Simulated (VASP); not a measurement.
Here is a VASP 6.6.1 calculation.

The input INCAR:

```
SYSTEM = TiSe
PREC = Accurate
ENCUT = 520
EDIFF = 1E-6
ISMEAR = 0
SIGMA = 0.05
LREAL = .FALSE.
LASPH = .TRUE.
NELM = 80
ALGO = Fast
ISIF = 2
LWAVE = .FALSE.
LCHARG = .FALSE.
ISPIN = 2
MAGMOM = 1 -1 0 0
LORBIT = 11
LMAXMIX = 4
LDAU = .TRUE.
LDAUTYPE = 2
LDAUL = 2 -1
LDAUU = 4 0
LDAUJ = 0 0
LDAUPRINT = 1
GGA = PS
```

File KPOINTS:

```
regular mesh
0
G
  5 5 5
  0 0 0
```

The input POSCAR:

```
TiSe
1.0
    0.0000000000      3.1030036500      3.1030036500
    3.1030036500      0.0000000000      3.1030036500
    6.2060073000      6.2060073000      0.0000000000
Ti Se
2 2
Direct
    0.0000000000      0.0000000000      0.0000000000
    0.0000000000      0.0000000000      0.5000000000
    0.2500000000      0.2500000000      0.1250000000
    0.2500000000      0.2500000000      0.6250000000
```

Potentials or basis: VASP PAW PBE potentials, release 64 (Ti_sv, Se).

Command:

```console
$ cat potpaw_PBE.64/Ti_sv/POTCAR potpaw_PBE.64/Se/POTCAR > POTCAR
$ mpirun -np 1 vasp_std > vasp.out
```

Problem. What does it give for the site moments?

Solution. Ti +1.68, -1.68; Se -0.02, +0.02 μB.

Problem. What does it give for the pressure?

Solution. -2.0 GPa.

Eigenvalues of the final occupation matrices:
```tsv
site	spin	trace	eigenvalues
site 1 d	1	1.81	0.06 0.06 0.06 0.82 0.82
site 1 d	2	0.15	0.01 0.01 0.04 0.04 0.05
site 2 d	1	0.15	0.01 0.01 0.04 0.04 0.05
site 2 d	2	1.81	0.06 0.06 0.06 0.82 0.82
```

Caveat: the PAW data sets were made with another functional, which shifts forces and pressure a little; an odd mesh through Γ misses points on the zone boundary, where band edges often lie. The state reached can hang on the start; a lower one may exist.

Time and hardware: the PBEsol+U single point behind this (4 atoms in its input) took 6.2 min of wall time on one MPI rank of AMD EPYC 9R45 (Zen 5). The host was shared, so the time is rough.
